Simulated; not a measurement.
Level of theory: DFT PBE, scalar-relativistic, plane waves, PAW. All cells share a 420 eV cutoff and Γ-centred k meshes spaced at most about 0.3 Å⁻¹ (about 0.25 or finer for metals, 2π included). No spin polarisation.

These are static total energies at zero pressure.

Problem. Order these relaxed structures of Al₄Ni₃Pt by energy, lowest first, with the energy over the lowest of them.
A. Space group Im-3m (No. 229), cubic, a = 5.908 Å. Al is surrounded by 2 Pt at 2.56 Å, 6 Ni at 2.56 Å and 6 Al at 2.95 Å; Ni is surrounded by 8 Al at 2.56 Å, 2 Pt at 2.95 Å and 4 Ni at 2.95 Å; around Pt lie 8 Al at 2.56 Å and 6 Ni at 2.95 Å.
B. Space group P4/mmm (No. 123), tetragonal, a = 4.146 Å, c = 5.966 Å. Al is surrounded by 6 Ni at 2.51–2.60 Å, 2 Pt at 2.60 Å, 5 Al at 2.84–2.93 Å and 1 Al at 3.12 Å; around Ni on its first site lie 8 Al at 2.51 Å, 4 Ni at 2.93 Å and 2 Pt at 2.98 Å; around Ni on its second site lie 8 Al at 2.60 Å, 4 Pt at 2.93 Å and 2 Ni at 2.98 Å; Pt is surrounded by 8 Al at 2.60 Å and 6 Ni at 2.93–2.98 Å; 1 more site not described.

Solution. B (0 meV/atom), A (17 meV/atom). Counting all near atoms (those within 1.25 times the shortest distance at each site; a plus sign parts nearer from farther groups): B has Al 14, Ni 8+6, Pt 8+6; A has Al 8+6, Ni 8+6, Pt 8+6. Both come from invented guesses. Shaken at random and relaxed again, B came back.

The k mesh leaves some 4 meV/atom of noise in the energy of each metallic cell. These runs have no spin–orbit coupling, which can matter for Pt. Cells without such a test can be saddle points. Some candidate types were left out of the draw beforehand, so a known form may be missing.
